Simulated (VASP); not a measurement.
# Li2O in VASP: relaxation of the atoms with PBE+D3(BJ)

Aim: the relaxation of the atoms of Li2O with PBE+D3(BJ).

Everything below comes from runs of VASP 6.6.1. Logs are shortened: lines on timing, memory, paths and dates and some standing lists are left out, and cuts for length are marked.

### Step 1. The slab as given

The cell holds a slab with vacuum, 15 atoms: a = 3.196 Å, b = 3.196 Å, c = 25.741 Å, α = 90.00°, β = 90.00°, γ = 120.00°.

The cell was built by a generator and needn't be a form met in nature.

### Step 2. Relaxation of the atoms, PBE+D3(BJ)

Input file INCAR:

```
PREC = Accurate ; ENCUT = 520
EDIFF = 1E-6 ; ISMEAR = 0
SIGMA = 0.03 ; LREAL = False
LASPH = True ; NELM = 120
ALGO = Normal ; ISIF = 2
LWAVE = False ; LCHARG = False
LDIPOL = True ; IDIPOL = 3
DIPOL = 0.5 0.5 0.500 ; GGA = PE
IVDW = 12 ; IBRION = 2
NSW = 90 ; EDIFFG = -0.01
KPAR = 4
```

Input file KPOINTS:

```
Automatic mesh
0
Gamma
  9 9 1
```

Input file POSCAR:

```
Li2O
1.0
    3.1955711100      0.0000000000      0.0000000000
   -1.5977855600      2.7674457500      0.0000000000
    0.0000000000      0.0000000000     25.7412282900
Li O
10 5
Direct
    1.0000000000      0.0000000000      0.2719373000
    0.3333330000      0.6666670000      0.3226179000
    0.6666670000      0.3333330000      0.3732985000
    1.0000000000      1.0000000000      0.4239791000
    0.3333330000      0.6666670000      0.4746597000
    0.6666670000      0.3333330000      0.5253403000
    1.0000000000      1.0000000000      0.5760209000
    0.3333330000      0.6666670000      0.6267015000
    0.6666670000      0.3333330000      0.6773821000
    1.0000000000      1.0000000000      0.7280627000
    0.6666670000      0.3333330000      0.2972756900
    0.3333330000      0.6666670000      0.3986368900
    0.0000000000      1.0000000000      0.4999980900
    0.6666670000      0.3333330000      0.6013592900
    0.3333330000      0.6666670000      0.7027243100
```

Potentials or basis: VASP PAW PBE potentials, release 64 (Li_sv, O).

On the command line:

```console
cat potpaw_PBE.64/Li_sv/POTCAR potpaw_PBE.64/O/POTCAR > POTCAR
mpirun -np 4 vasp_std > vasp.out
```

OUTCAR:

```text
PREC = Accurate
   ENCUT = 520
   EDIFF = 1E-6
   ISMEAR = 0
   LREAL = False
   LASPH = True
   NELM = 120
   ISIF = 2
   GGA = PE
   IVDW = 12
   IBRION = 2
   NSW = 90
   EDIFFG = -0.01
 IVDW          = 12

 ion  position               nearest neighbor table
   1  0.000  0.000  0.272-  11 1.96  11 1.96  11 1.96   2 2.26   2 2.26   2 2.26
   2  0.333  0.667  0.323-  12 1.96  11 1.96  11 1.96  11 1.96   3 2.26   3 2.26   1 2.26   1 2.26
                             1 2.26   3 2.26
   3  0.667  0.333  0.373-  12 1.96  12 1.96  12 1.96  11 1.96   2 2.26   2 2.26   4 2.26   4 2.26
                             4 2.26   2 2.26
   4  0.000  0.000  0.424-  13 1.96  12 1.96  12 1.96  12 1.96   5 2.26   3 2.26   3 2.26   5 2.26
                             5 2.26   3 2.26
   5  0.333  0.667  0.475-  13 1.96  13 1.96  13 1.96  12 1.96   6 2.26   6 2.26   4 2.26   4 2.26
                             4 2.26   6 2.26
   6  0.667  0.333  0.525-  14 1.96  13 1.96  13 1.96  13 1.96   5 2.26   5 2.26   7 2.26   7 2.26
                             7 2.26   5 2.26
   7  0.000  0.000  0.576-  14 1.96  14 1.96  14 1.96  13 1.96   8 2.26   6 2.26   6 2.26   8 2.26
                             6 2.26   8 2.26
   8  0.333  0.667  0.627-  14 1.96  14 1.96  14 1.96  15 1.96   9 2.26   9 2.26   7 2.26   7 2.26
                             7 2.26   9 2.26
   9  0.667  0.333  0.677-  15 1.96  15 1.96  15 1.96  14 1.96   8 2.26   8 2.26  10 2.26  10 2.26
                            10 2.26   8 2.26
  10  0.000  0.000  0.728-  15 1.96  15 1.96  15 1.96   9 2.26   9 2.26   9 2.26
  11  0.667  0.333  0.297-   1 1.96   1 1.96   1 1.96   2 1.96   2 1.96   2 1.96   3 1.96
  12  0.333  0.667  0.399-   2 1.96   3 1.96   3 1.96   3 1.96   4 1.96   4 1.96   4 1.96   5 1.96

  13  0.000  0.000  0.500-   4 1.96   5 1.96   5 1.96   5 1.96   6 1.96   6 1.96   6 1.96   7 1.96

  14  0.667  0.333  0.601-   6 1.96   7 1.96   7 1.96   7 1.96   8 1.96   8 1.96   8 1.96   9 1.96

  15  0.333  0.667  0.703-  10 1.96  10 1.96  10 1.96   9 1.96   9 1.96   9 1.96   8 1.96

  LATTYP: Found a hexagonal cell.
 ALAT       =     3.1955711100
 C/A-ratio  =     8.0552825783

  Lattice vectors:

 A1 = (   3.1955711100,   0.0000000000,   0.0000000000)
 A2 = (  -1.5977855600,   2.7674457500,   0.0000000000)
 A3 = (   0.0000000000,   0.0000000000,  25.7412282900)

Analysis of symmetry for initial positions (statically):
=====================================================================
 Subroutine PRICEL returns:
 Original cell was already a primitive cell.

 Routine SETGRP: Setting up the symmetry group for a
 hexagonal supercell.

 Subroutine GETGRP returns: Found 12 space group operations
 (whereof 12 operations were pure point group operations)
 out of a pool of 24 trial point group operations.

The static configuration has the point symmetry D_3d.

Analysis of symmetry for dynamics (positions and initial velocities):
[... 147 lines left out ...]
  Thomas-Fermi vector in A             =   2.184609
   LORBIT       =      0    0 simple, 1 ext, 2 COOP (PROOUT), +10 PAW based schemes
   GGA     = PE    functional components
   LHFCALC =     F    Hartree Fock is set to
   AEXX    =    0.0000 exact exchange contribution
   IVDW    =    12    specifies the selected vdW correction
   LEPSILON=     F    determine dielectric tensor
   LRPA    =     F    only Hartree local field effects (RPA)
 conjugate gradient relaxation of ions
 non-spin polarized calculation
 Gauss-broadening in eV      SIGMA  =   0.03
  energy-cutoff  :      520.00
  volume of cell :      227.64
 maximum number of plane-waves:      6169
 NGX is ok and might be reduce to    24
   NGX = 11   NGY = 11   NGZ = 95

--------------------------------------- Ionic step        1  -------------------------------------------

 number of electron      60.0000064 magnetization

 Free energy of the ion-electron system (eV)
  ---------------------------------------------------
  ext. energy  EPLUGINS =         0.00000000
  ---------------------------------------------------
  free energy    TOTEN  =       -71.04068877 eV

  energy without entropy =      -71.04068877  energy(sigma->0) =      -71.04068877

------------------------ aborting loop because EDIFF is reached ----------------------------------------

 Edisp (eV)   -3.54145

 E8    (eV) :    -1.4093
[... 144 lines left out ...]
  FREE ENERGIE OF THE ION-ELECTRON SYSTEM (eV)
  ---------------------------------------------------
  free  energy   TOTEN  =       -74.5913678046 eV

  energy  without entropy=      -74.5913678046  energy(sigma->0) =      -74.59136780

[... ionic steps 4 to 16 ...]

--------------------------------------- Ionic step       17  -------------------------------------------

 number of electron      60.0000073 magnetization

------------------------ aborting loop because EDIFF is reached ----------------------------------------
[... 101 lines left out ...]
--------------------------------------- Ionic step       19  -------------------------------------------

 number of electron      60.0000072 magnetization

 dipolmoment           0.000000      0.000000      0.000789 electrons x Angstroem

 Free energy of the ion-electron system (eV)
  ---------------------------------------------------
  ext. energy  EPLUGINS =         0.00000000
  ---------------------------------------------------
  free energy    TOTEN  =       -71.07795327 eV

  energy without entropy =      -71.07795327  energy(sigma->0) =      -71.07795327

 E-fermi :  -0.7896     XC(G=0):  -5.6986

 val. band max:       -1.0336033638   @ k =   0.0000   0.0000   0.0000
 cond. band min:       1.9006475128   @ k =   0.0000   0.0000   0.0000
 fundamental gap:      2.9342508766
 Fermi energy:        -0.7896100505

 k-point     1 :       0.0000    0.0000    0.0000
  band No.  band energies     occupation
      1     -44.2591      2.00000
      2     -44.2429      2.00000
      3     -43.9845      2.00000
      4     -43.9327      2.00000
      5     -43.8674      2.00000
      6     -43.7863      2.00000
[... 481 lines left out ...]
     37       7.7777      0.00000
     38       7.8262      0.00000

------------------------ aborting loop because EDIFF is reached ----------------------------------------

 vacuum level on the upper side and lower side of the slab       (xc-potential included)        -0.240        -0.255

 Edisp (eV)   -3.51761

 E8    (eV) :    -1.3996

  FORCE on cell =-STRESS in cart. coord.  units (eV):
  Direction    XX          YY          ZZ          XY          YZ          ZX
  --------------------------------------------------------------------------------------
  -------------------------------------------------------------------------------------
  Total      -1.18934    -1.18934    -0.28312     0.00000    -0.00000     0.00000
  in kB      -8.37068    -8.37068    -1.99260     0.00000    -0.00000     0.00000
  external pressure =       -6.24 kB  Pullay stress =        0.00 kB
[... 30 lines left out ...]
  FREE ENERGIE OF THE ION-ELECTRON SYSTEM (eV)
  ---------------------------------------------------
  free  energy   TOTEN  =       -74.5955648655 eV

  energy  without entropy=      -74.5955648655  energy(sigma->0) =      -74.59556487

 reached required accuracy - stopping structural energy minimisation

 vacuum level on the upper side and lower side of the slab         2.614         2.597
```

OSZICAR:

```text
N       E                     dE             d eps       ncg     rms          rms(c)
DAV:   1     0.633303040084E+03    0.63330E+03   -0.29383E+04   992   0.167E+03
DAV:   2     0.185125691358E+02   -0.61479E+03   -0.59074E+03  1102   0.471E+02
DAV:   3    -0.631198970198E+02   -0.81632E+02   -0.81084E+02  1288   0.150E+02
DAV:   4    -0.800112589178E+02   -0.16891E+02   -0.16756E+02  1800   0.576E+01
[... 199 lines left out ...]
DAV:   2    -0.710779474704E+02   -0.15173E-03   -0.16494E-03  1110   0.232E-01    0.174E-02
DAV:   3    -0.710779562486E+02   -0.87781E-05   -0.17547E-04  1542   0.565E-02    0.120E-02
DAV:   4    -0.710779538014E+02    0.24472E-05   -0.83604E-06  1154   0.194E-02    0.769E-03
DAV:   5    -0.710779526689E+02    0.11324E-05   -0.66902E-06   754   0.186E-02    0.229E-03
DAV:   6    -0.710779532657E+02   -0.59677E-06   -0.27211E-06   898   0.938E-03
  19 F= -.74595565E+02 E0= -.74595565E+02  d E =-.397619E-04
```

It took 7.8 min on 4 MPI ranks of AMD EPYC 7R13 (Zen 3), shared host; peak memory 0.37 GiB.

Results:

| Item | Value |
| --- | --- |
| Free energy | -74.5956 eV |
| Energy gained by relaxing | 0.9 meV/atom |
| Ionic steps | 19 |
| Largest force after relaxing | 0.007 eV/Å |
| Band gap on the k mesh | 2.93 eV, direct |
| Dispersion energy per atom | -0.235 eV |

Forces in eV/Å, atoms in the order of the input:
```
Li   0.000  0.000 -0.003
Li   0.000  0.000 -0.002
Li   0.000  0.000  0.003
Li   0.000  0.000  0.000
Li   0.000  0.000  0.001
Li   0.000  0.000 -0.001
Li   0.000  0.000  0.000
Li   0.000  0.000 -0.003
Li   0.000  0.000  0.002
Li   0.000  0.000  0.003
O    0.000  0.000  0.007
O    0.000  0.000 -0.006
O    0.000  0.000  0.000
O    0.000  0.000  0.006
O    0.000  0.000 -0.007
```

The path:
```tsv
step	energy change (eV)	largest force (eV/Å)	pressure (GPa)
1	0.0000	0.3414	-0.27
2	-0.0085	0.1119	-0.29
3	-0.0092	0.0645	-0.30
4	-0.0092	0.0672	-0.30
5	-0.0098	0.0447	-0.31
6	-0.0101	0.0536	-0.32
7	-0.0106	0.0352	-0.34
8	-0.0109	0.0330	-0.36
9	-0.0109	0.0387	-0.37
10	-0.0115	0.0334	-0.40
11	-0.0124	0.0320	-0.50
12	-0.0115	0.0588	-0.69
13	-0.0126	0.0390	-0.55
14	-0.0130	0.0318	-0.58
15	-0.0131	0.0390	-0.59
16	-0.0134	0.0124	-0.62
17	-0.0134	0.0151	-0.62
18	-0.0134	0.0132	-0.62
19	-0.0134	0.0067	-0.62
```

Final structure:
```xyz
15
Lattice="3.1956 0.0000 0.0000 -1.5978 2.7674 0.0000 0.0000 0.0000 25.7412" Properties=species:S:1:pos:R:3 pbc="T T T"
Li    3.1956    0.0000    6.9606
Li    0.0000    1.8450    8.2655
Li    1.5978    0.9225    9.5852
Li   -1.5978    2.7674   10.9031
Li    0.0000    1.8450   12.2133
Li    1.5978    0.9225   13.5279
Li    3.1956    0.0000   14.8381
Li    0.0000    1.8450   16.1560
Li    1.5978    0.9225   17.4757
Li    3.1956    0.0000   18.7806
O     1.5978    0.9225    7.5856
O     0.0000    1.8450   10.2436
O     3.1956    0.0000   12.8706
O     1.5978    0.9225   15.4975
O     0.0000    1.8450   18.1557
```

Caveat: the cutoff is under 1.25 times the usual one of these potentials, so pressure, stress and relaxed cells hold a basis-set (Pulay) error.
